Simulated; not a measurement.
**Structure relaxation of Cu3H**

All numbers below come from DFT PBE, scalar-relativistic, plane waves, PAW.

The start puts Cu3H on the Li3N structure type (P6/mmm, No. 191), with H in place of N, Cu in place of Li, at a guessed volume.

Input of the last, converged step (default PAW datasets):

```yaml
crystal:
  lattice:
    - [4.0790146549, 0.0, 0.0]
    - [-2.0395073274, 3.5325303135, 0.0]
    - [0.0, 0.0, 3.0057473583]
  atoms:
    - { symbol: Cu, position: [0.0, 0.0, 0.5] }
    - { symbol: Cu, position: [0.3333333333, 0.6666666667, 0.0] }
    - { symbol: Cu, position: [0.6666666667, 0.3333333333, 0.0] }
    - { symbol: H, position: [0.0, 0.0, 0.0] }
basis:
  ecutwfc: 420
kpoints:
  mp_grid: { grid: [12, 12, 16] }
hamiltonian:
  xc: pbe
scf:
  occupations: { method: gaussian, width: 0.1 }
output:
  forces: true
  stress: true
  eigenvalues: true
relax:
  adjacent_minimum: "off"
  f_tol: 0.01
  max_steps: 80
  cell: { stress_tol: 0.05 }
```

Launched as:

```bash
dft run input.yaml --threads 1 --pin off --max-ram 2560MiB --backend cpu --events-out ev --progress --plain --runs-dir out
```

Time: 58 s on 1 thread of Arm Neoverse V1, on a shared host, peak memory 0.47 GiB.

The program printed at the end:

```
SCF converged after 6 iterations
Free energy (F): -19889.730160 eV
Harris-Foulkes:  -19889.730160 eV  (|F-HF|=1.46e-11)
Internal energy: -19889.725119 eV  (E = F + TS)
E sigma→0 (E₀):  -19889.727640 eV
Entropy (-TS):   -0.005041 eV (-1.260 meV/atom)
Fermi energy:    13.731165 eV
--- Per-component energies (eV) ---
  E_band       = -1252.653793
  E_kinetic    = 912.371041
  E_local      = -13313.336218  (includes V_loc(G=0)·N_el)
  E_nonlocal   = 1180.977619
  E_hartree    = 5847.501476
  E_xc         = -275.331211
  E_vxc        = -355.208471  (∫ρ·V_xc dr)
  E_paw        = -4997.927305  (= ΣΔE_a)
  E_vpaw       = -1372.460257  (= ΣTr[D̂ρ^β])
  E_aug_tail   = -0.000323  (compensation charges beyond the density's cutoff)
  E_ewald      = -9243.980199
  E_smearing   = -0.005041  (= −TS)
  E_closure    =  0.000000  (closes the sum)
  Σ components = -19889.730160   (vs F -19889.730160, Δ=0.00e0)
--- Forces (eV/Å), atoms counted from 1 ---
  atom   1  Cu     0.00000000     0.00000000     0.00000000
  atom   2  Cu     0.00000000     0.00000000     0.00000000
  atom   3  Cu     0.00000000     0.00000000     0.00000000
  atom   4  H      0.00000000     0.00000000     0.00000000
  max |Σ_I F_I| component: 2.31e-18 eV/Å
--- Stress (GPa, compression-positive) ---
       -0.024440       0.000000       0.000000
        0.000000      -0.024440       0.000000
        0.000000       0.000000       0.031093
  P = ⅓ Tr σ = -0.0059 GPa (-0.059 kbar)
--- Relaxed structure (3 steps of the walk, 3 accepted, 1 SCFs on fresh bases) ---
  F+E_penalty+E_count = -19889.73015996 eV   max|allowed force component| = 2.139e-17 eV/Å   (the final SCF, on the basis selected at the relaxed cell)
  cell:  # Å, volume = 43.2398 Å³
    - [4.086222, 0.000000, 0.000000]
    - [-2.043111, 3.538772, 0.000000]
    - [0.000000, 0.000000, 2.990262]
  atoms:
    - { symbol: Cu, position: [0.000000, 0.000000, 0.500000] }
    - { symbol: Cu, position: [0.333333, 0.666667, 0.000000] }
    - { symbol: Cu, position: [0.666667, 0.333333, 0.000000] }
    - { symbol: H, position: [0.000000, 0.000000, 0.000000] }
```

Absolute energies hang on the potentials; compare differences alone.

The result has space group P6/mmm (No. 191). Cu on Wyckoff site b (1 atom of the primitive cell) has 2 H at 1.50 Å; Cu on Wyckoff site c (2 atoms of the primitive cell) is coordinated by 3 H at 2.36 Å, 3 Cu at 2.36 Å, 6 Cu at 2.79 Å and 2 Cu at 2.99 Å; H has 2 Cu at 1.50 Å.

Against the elements it lies at 0.42 eV/atom. Formation energies are uncorrected and refer to the elements' standard structures at the same level (H₂ as a molecule).

The k mesh leaves about 4 meV/atom of noise in metals.

Symmetry constrained the relaxation, so the result can be a saddle point.